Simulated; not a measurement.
**A Ga vacancy next to a N vacancy in wurtzite GaN, 94 atoms, charge −1**

All numbers come from an electronic-structure code (PAW, plane waves, no spin–orbit coupling) at the single k point (¼, ¼, ¼) without its symmetry partners. The atoms were relaxed with PBEsol in a fixed cell; other functionals are single points on those atoms unless said otherwise. The valence top and gap of the host come from its small cell on a dense mesh, with the band extrema sought between the mesh points, lined up by the mean potential, PBEsol gap 1.87 eV, r²SCAN gap 2.35 eV. The charge correction uses an assumed dielectric constant of 9.5.

Cell: a = 9.548 Å, b = 11.025 Å, c = 10.371 Å, α = 90.00°, β = 90.00°, γ = 90.00°.

Nearest atoms after relaxation, from the placed atom (for vacancies from the middle of the vacant sites): Ga at 2.35 Å, Ga at 2.36 Å, Ga at 2.36 Å, N at 2.55 Å, N at 2.58 Å, N at 2.60 Å, N at 3.29 Å, N at 3.29 Å.

Chemical potentials μ are those of reference phases of the elements at zero temperature by the same functional (the usual solids, diamond for C, grey Sn, and the molecules H2, N2, O2, F2, Cl2, Br2 and S8).

```
functional  E(defect) − E(host) − Σ nμ + q·E_VBM (eV)  monopole (eV)  alignment (eV)  formation energy at E_F = VBM (eV)  moment (μB)              wall time, shared host
    PBEsol                                       7.98           0.21            0.27                                8.46          1.0  6.7 s on NVIDIA GB200 (relaxation)
```

Question: Estimate the formation energy and moment that r²SCAN gives on these atoms.

Answer: 8.98 eV at E_F = VBM (8.49 eV before the monopole term 0.21 eV and the alignment 0.28 eV), moment 1.0 μB.

r²SCAN one-electron levels near the gap (the ten most localised at most), from the host's valence top, not corrected for the charge's images:

| level (eV) | spin | filling | atoms sharing it | element of the atom with most weight |
| --- | --- | --- | --- | --- |
| -0.29 | down | 1.00 | 52.2 | spread |
| -0.24 | down | 1.00 | 48.8 | spread |
| -0.14 | up | 1.00 | 22.9 | N |
| -0.04 | up | 1.00 | 13.6 | N |
| 0.16 | down | 1.00 | 14.1 | N |
| 0.22 | up | 1.00 | 3.8 | N |
| 0.62 | down | 1.00 | 5.4 | N |
| 0.87 | down | 0.00 | 5.6 | N |

All elements are taken at their own reference at once; growth conditions shift these energies, within the limits that competing phases set.

One k point and a cell of this size can leave errors of several tenths of an eV in such numbers.
